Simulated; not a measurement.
CdF$_{2}$: a prediction, then the measurements

These are results of DFT PBE, scalar-relativistic, plane waves, PAW, not measurements.

Plane waves to 420 eV, a k mesh through Γ of 8×8×8 on the computed 3-atom cell and Gaussian smearing (0.02 eV); no spin polarisation.

Relaxed structure:

```cif
data_structure
_symmetry_space_group_name_H-M 'Fm-3m'
_symmetry_Int_Tables_number 225
_cell_length_a 5.4813
_cell_length_b 5.4813
_cell_length_c 5.4813
_cell_angle_alpha 90.000
_cell_angle_beta 90.000
_cell_angle_gamma 90.000
_cell_volume 164.68
loop_
_atom_site_label
_atom_site_type_symbol
_atom_site_symmetry_multiplicity
_atom_site_Wyckoff_symbol
_atom_site_fract_x
_atom_site_fract_y
_atom_site_fract_z
_atom_site_occupancy
Cd1 Cd 4 a 0.00000 0.00000 0.00000 1
F1 F 8 c 0.25000 0.25000 0.75000 1
```

- Space group: Fm-3m (No. 225)
- Volume per atom: 92.6 bohr³
- Formation energy from the elements' standard states (uncorrected): -2.177 eV/atom
- Kohn–Sham band gap: 2.92 eV, indirect from W to Γ
- Orbital (Löwdin) character of the top 1 eV of the valence band: F 2p 89 %, Cd 4d 10 %
- Orbital (Löwdin) character of the lowest 1 eV of the conduction band: Cd 5s 76 %, F 2s 14 %, F 2p 10 %
- Electron masses at the edge by direction of the standard setting (m_e; one valley, along these axes only; no spin-orbit coupling): x: 0.38; y: 0.38; z: 0.38
- Hole masses at the edge by direction of the standard setting (m_e; one valley, along these axes only; no spin-orbit coupling): x: 2.1; y: 7.4; z: 2.1
- Bulk modulus: 93 GPa
- Its pressure derivative: 4.8
- Electronic dielectric constant xx, yy, zz (independent particles): 3.0, 3.0, 3.0
- Bader charge by site (e): Cd (1 in the cell) 1.48, F (2 in the cell) -0.74

**Against measurements.**

A measured lattice constant a of CdF2 is 5.388 Å (a printed reference work (data compilation)); the calculated 5.481 Å exceeds it by 1.7 %. The calculation is for 0 K without zero-point motion.

The cell was reached from a generator's guess, though it ends in a space group that the part of the Crystallography Open Database at hand lists for this formula. Kohn–Sham gaps at this level usually fall short of measured ones. Löwdin shares on free-atom orbitals overweight diffuse shells in the empty bands.

Run times: 4 of the runs behind this (inputs of 3 atoms) took 12 to 48 s of wall time each, on one thread of Intel Xeon at 2.5 GHz (Skylake/Cascade Lake). Among them: PBE cell relaxation (2 runs), 12 to 19 s each; PBE single point, 48 s. Launch command: `dft run input.yaml --threads 1 --pin off --max-ram 2560MiB --backend cpu --events-out ev --progress --plain --runs-dir out`. Each time covers all that its run computed. The hosts were shared, so the times are rough. The program was a development build.
